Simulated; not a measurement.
Hf₂ZrSe₆ (P-3m1) at 2 levels of theory

One geometry, relaxed with PBE; plane waves with PAW potentials, scalar-relativistic. No spin polarisation. Gaps are the least over mesh and band path; pressure is positive in compression.

```yaml
crystal:
  lattice:
    - [3.78137, 0.00000, 0.00000]
    - [-1.89069, 3.27477, 0.00000]
    - [0.00000, 0.00000, 20.99005]
  atoms:
    - { symbol: Zr, position: [0.00000, 0.00000, 0.00000] }
    - { symbol: Hf, position: [0.00000, 0.00000, 0.33210] }
    - { symbol: Hf, position: [0.00000, 0.00000, 0.66790] }
    - { symbol: Se, position: [0.66667, 0.33333, 0.25718] }
    - { symbol: Se, position: [0.66667, 0.33333, 0.59299] }
    - { symbol: Se, position: [0.66667, 0.33333, 0.92421] }
    - { symbol: Se, position: [0.33333, 0.66667, 0.07579] }
    - { symbol: Se, position: [0.33333, 0.66667, 0.40701] }
    - { symbol: Se, position: [0.33333, 0.66667, 0.74282] }
```

```csv
level,cutoff (eV),k mesh,gap (eV),pressure (GPa)
PBE,420,12×12×2,0.43,0.0
```

Question: What comes out on the same cell with LDA?

Answer:
| level | cutoff (eV) | k mesh | gap (eV) | pressure (GPa) |
| --- | --- | --- | --- | --- |
| LDA | 420 | 12×12×2 | 0.34 | -4.5 |

Spin-orbit coupling matters for the bands of heavy elements and is left out. The cell holds layers, chains or molecules and no dispersion correction was added, so their binding is poorly described.

The structure comes from a generated guess; another structure or a mixture of phases may lie lower.

Wall time of the runs with 9 atoms in the input, where recorded: PBE single point, 7 min; LDA single point, 7.1 min; PBE cell relaxation, 10 min. They ran on one thread of Arm Neoverse V1. Launch command: `dft run input.yaml --threads 1 --pin off --max-ram 2560MiB --backend cpu --events-out ev --progress --plain --runs-dir out`. The times give a sense of scale, and aren't a controlled comparison. The hosts were shared, so the times are rough. The program was a development build.
